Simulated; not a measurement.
A crystal relaxed with r2SCAN has space group Pmn2_1 (No. 31) and a = 4.014 Å, b = 8.024 Å, c = 5.669 Å.

```json
{"atom": "Xx", "site": "2a", "x": "0.0000", "y": "0.6250", "z": "0.9992"}
{"atom": "As", "site": "2a", "x": "0.5000", "y": "0.6250", "z": "0.7499"}
{"atom": "Ga", "site": "2a", "x": "0.0000", "y": "0.1243", "z": "0.0005"}
{"atom": "As", "site": "2a", "x": "0.5000", "y": "0.1253", "z": "0.7503"}
```

r2SCAN gives a direct gap of 1.73 eV at Γ. With HSE06 the gap is 2.06 eV and direct, at Γ. The lowest empty level at X lies only 9 meV higher, so the place of the conduction bottom isn't settled. Meshes: r2SCAN 6×4×4, HSE06 4×2×4.

Question: Which element is Xx?
A. Tl
B. B
C. In
D. Al

Answer: D. Xx is Al: AlGaAs2 as one 8-atom ordering (Pmn2_1) on the zincblende lattice. Al has 4 As at 2.45–2.46 Å; As has 3 Al at 2.45–2.46 Å and 1 Ga at 2.46 Å; Ga has 4 As at 2.45–2.46 Å; As has 3 Ga at 2.45–2.46 Å and 1 Al at 2.46 Å.

Note: simulated data, non-magnetic, for a generated structure that need not be the stable one.

Spin-orbit coupling is left out.

The meshes of the hybrids are coarse, so their gaps aren't converged to the digits shown.

Run times: 6 timed runs behind this (inputs of 8 atoms) needed 15 s to 2.3 min of wall time each (median 40 s), on 4 threads of AMD EPYC 7B13 (Zen 3). Among them: r2SCAN single point, 15 s; r2SCAN relaxation, 42 s; HSE06 single point, 2.3 min. This isn't a like-for-like benchmark. The hosts were shared, so the times are rough. The program was a development build.
